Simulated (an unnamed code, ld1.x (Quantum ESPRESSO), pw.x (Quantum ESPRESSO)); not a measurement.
**From atom to crystal: TM potential for platinum (Pt)**

- Element: Pt
- Generator: ld1.x (Quantum ESPRESSO) 7.5
- Type: norm-conserving Troullier–Martins (Kleinman–Bylander form)
- Functional: PBE
- Relativity: scalar-relativistic
- Frozen core: [Xe] 4f14
- Valence charge: 10
- Reference configuration: 5d9 6s1 6p0
- Partial waves: 6s (bound): rc 1.85 bohr; 6p (bound, empty): rc 2.75 bohr; 5d (bound): rc 1.95 bohr
- Local potential: all-electron potential smoothed inside 2.60 bohr (lloc = -1)
- Core correction: none

Atomic tests: cutoffs needed: 40 Ry and 70 Ry (the cutoffs (Ry, on a coarse ladder) from which the occupation-weighted sum of valence levels, in a spherical-Bessel basis at the reference potential, stays within 10 and 1 mRy of its value at 400 Ry); ghost test: no extra level below or beside the all-electron valence levels (s, p, d, f tested) (spherical-Bessel basis up to 400 Ry, 20 bohr box); largest excitation error: -408 meV (all-electron minus pseudo) for 5d6 6s0 6p0, out of 7 test configurations.

Crystal test: sc Pt in pw.x 7.5, no spin, 12³ k-points, Fermi–Dirac smearing 0.01 Ry, cutoffs 85/340 Ry. The reference is all-electron LAPW (unnamed code) with the same functional, mesh and smearing; V0 and B0 come from Birch–Murnaghan fits to the pressures at five volumes. Errors are pseudo minus all-electron; Δ is the rms difference of the E(V) curves that follow from these fits, minima aligned, over ±6 % about the mean V0. Mesh and smearing are coarse, so the numbers serve the comparison and aren't converged zero-temperature values; the lattice is a test structure that the element need not adopt.

| V (Å³/atom) | P all-electron (GPa) | P pseudo (GPa) |
| --- | --- | --- |
| 17.283 | 9.80 | 12.25 |
| 17.738 | 4.08 | 6.27 |
| 18.193 | -0.80 | 1.16 |
| 18.648 | -4.96 | -3.20 |
| 19.103 | -8.49 | -6.90 |

All-electron: a0 = 2.626 Å (V0 = 18.11 Å³/atom), B0 = 184.3 GPa.

Pseudopotential: mean pressure error (GPa): +1.99; a0 (Å): 2.636; a0 error (%): +0.36; B0 error (%): -1.2; Δ (meV/atom): 7.8. The largest radius (2.75 bohr) exceeds half the bond length (2.49 bohr), so the spheres overlap, which is one possible source of error among others.

Q: At the middle volume, how do free energy and pressure move when the wave cutoff is lowered (ecutrho kept at four times it)?

A:

| cutoff (Ry) | shift of F (meV/atom) | shift of P (GPa) |
| --- | --- | --- |
| 38 | +214.8 | -14.27 |
| 51 | +16.2 | +0.07 |
| 68 | +5.6 | -0.24 |

The run at the middle volume (84 k-points, 7 iterations) took about 14 s on one core of a shared host (Neoverse-V1, 64 threads, 495 GiB, load 23).
